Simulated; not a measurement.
A free-standing 1T monolayer of ZrO2, relaxed with r2SCAN: 7 runs, each a construction of maximally localised Wannier functions. The sheet's in-plane cell has a = 3.266 Å, b = 3.266 Å (γ = 120.0°), and its outermost atoms lie 1.91 Å apart along the normal. Around Zr lie 6 O at 2.11 Å; around O lie 3 Zr at 2.11 Å. All values are calculated for a non-magnetic cell, which may be hypothetical.

```
Zr O
1.0
     3.26611    0.00000    0.00000
    -1.63305    2.82853    0.00000
     0.00000    0.00000   29.28267
Zr O
1 2
Direct
  0.00000 0.00000 0.30735
  0.33333 0.66667 0.33996
  0.66667 0.33333 0.27474
```
The sheet repeats along a and b alone.

Windows count from the top of the filled bands; a dash means that no such window was set (without an outer window there is no disentanglement). Rows marked drawn have settings drawn at random (some not listed).

```json
{"functional": "PBE", "SCF mesh": "9×9×1", "trial orbitals": "O s, O p", "functions": "8", "mesh": "6×6×1", "window (eV)": "–", "frozen (eV)": "–", "settings": "chosen", "Ω total (Å²)": "7.69", "Ω invariant (Å²)": "6.76", "largest spread (Å²)": "0.97", "least projectability": "0.82", "interpolation miss of the model's filled bands (eV, to the nearest computed level)": "0.008"}
{"functional": "PBE", "SCF mesh": "9×9×1", "trial orbitals": "O s, O p", "functions": "8", "mesh": "12×12×1", "window (eV)": "–", "frozen (eV)": "–", "settings": "chosen", "Ω total (Å²)": "7.90", "Ω invariant (Å²)": "6.98", "largest spread (Å²)": "0.99", "least projectability": "0.82", "interpolation miss of the model's filled bands (eV, to the nearest computed level)": "0.000"}
{"functional": "PBE", "SCF mesh": "9×9×1", "trial orbitals": "O p", "functions": "6", "mesh": "6×6×1", "window (eV)": "–", "frozen (eV)": "–", "settings": "chosen", "Ω total (Å²)": "7.19", "Ω invariant (Å²)": "7.08", "largest spread (Å²)": "1.20", "least projectability": "0.82", "interpolation miss of the model's filled bands (eV, to the nearest computed level)": "0.007"}
{"functional": "r2SCAN", "SCF mesh": "9×9×1", "trial orbitals": "O s, O p", "functions": "8", "mesh": "6×6×1", "window (eV)": "–", "frozen (eV)": "–", "settings": "chosen", "Ω total (Å²)": "7.50", "Ω invariant (Å²)": "6.59", "largest spread (Å²)": "0.95", "least projectability": "0.83", "interpolation miss of the model's filled bands (eV, to the nearest computed level)": "0.007"}
{"functional": "r2SCAN", "SCF mesh": "9×9×1", "trial orbitals": "O p", "functions": "6", "mesh": "6×6×1", "window (eV)": "–", "frozen (eV)": "–", "settings": "chosen", "Ω total (Å²)": "6.97", "Ω invariant (Å²)": "6.87", "largest spread (Å²)": "1.17", "least projectability": "0.83", "interpolation miss of the model's filled bands (eV, to the nearest computed level)": "0.006"}
{"functional": "PBE+SOC", "SCF mesh": "9×9×1", "trial orbitals": "O s, O p", "functions": "16", "mesh": "6×6×1", "window (eV)": "–", "frozen (eV)": "–", "settings": "chosen", "Ω total (Å²)": "15.39", "Ω invariant (Å²)": "13.53", "largest spread (Å²)": "0.97", "least projectability": "0.82", "interpolation miss of the model's filled bands (eV, to the nearest computed level)": "–"}
{"functional": "PBE", "SCF mesh": "9×9×1", "trial orbitals": "O p (loose tolerance)", "functions": "6", "mesh": "6×6×1", "window (eV)": "–", "frozen (eV)": "–", "settings": "drawn", "Ω total (Å²)": "7.19", "Ω invariant (Å²)": "7.08", "largest spread (Å²)": "1.20", "least projectability": "0.82", "interpolation miss of the model's filled bands (eV, to the nearest computed level)": "0.006"}
```

For O s, O p with PBE the spread goes 7.69 Å² (6×6×1), 7.90 Å² (12×12×1): finite differences on a coarse mesh understate it.

Only the levels marked +SOC include spin-orbit coupling.

Run times: 7 timed runs behind this (inputs of 3 atoms) took 3.1 to 19 s of wall time each (median 4.5 s), on 4 threads of Arm Neoverse V1. Launch command: `dft run input.yaml --threads 4 --pin off --max-ram 5529MiB --backend cpu --events-out ev --progress --plain --runs-dir out`. The hosts were shared with other jobs. The program was a development build.
